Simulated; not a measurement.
All numbers below come from an electronic-structure code, DFT PBE, scalar-relativistic, plane waves, PAW. Settings: cutoff 420 eV, Γ-centred meshes spaced at most about 0.3 Å⁻¹ (2π included), Gaussian smearing. No spin polarisation in the final relaxations.

All energies are static (0 K, no zero-point motion).

Compare these two cells of ZnF2, each relaxed at this level.

1.

Space group P6_3/mmc (No. 194). a = 6.262 Å, b = 6.262 Å, c = 10.225 Å, α = 90.00°, β = 90.00°, γ = 120.00°
```
atom  site  symmetry       x       y       z
  Zn    4f       3m.  0.3333  0.6667  0.9375
   F    6g     .2/m.  0.0000  0.5000  0.0000
   F    2d      -6m2  0.3333  0.6667  0.7500
```

2.

Space group Fd-3m:1 (No. 227). a = 8.857 Å, b = 8.857 Å, c = 8.857 Å, α = 90.00°, β = 90.00°, γ = 90.00°
```tsv
atom	site	symmetry	x	y	z
Zn	8a	-43m	0.2500	0.2500	0.2500
F	16c	.-3m	0.1250	0.1250	0.1250
```

Question: Which is lower in energy, and by how much?

Answer: They are level within the accuracy (under 1 meV/atom apart). Cell 1 has space group P6_3/mmc (No. 194), 28.9 Å³/atom and a gap of 4.30 eV on its mesh; cell 2 has the beta-cristobalite type, space group Fd-3m (No. 227), 29.0 Å³/atom and a gap of 4.31 eV. In cell 1, Zn is surrounded by 4 F at 1.92 Å; F on a site of symmetry 2/m has 2 Zn at 1.92 Å; F on a site of symmetry -6m2 is surrounded by 2 Zn at 1.92 Å. In cell 2, Zn has 4 F at 1.92 Å; F has 2 Zn at 1.92 Å. Both come from invented guesses. The part of the Crystallography Open Database at hand lists ZnF2 in space group No. 136, which no cell shown has.

Kohn–Sham gaps at this level usually fall short of measured ones. Cells relaxed within their symmetry can be saddle points.

Time and hardware: of two of the runs behind this (PBE cell relaxation; inputs of 6 to 12 atoms), the shorter needed 21 s of wall time and the longer 2.4 min, on one thread of Arm Neoverse V1. Launch command: `dft run input.yaml --threads 1 --pin off --max-ram 2560MiB --backend cpu --events-out ev --progress --plain --runs-dir out`. The hosts were shared with other jobs. The program was a development build.
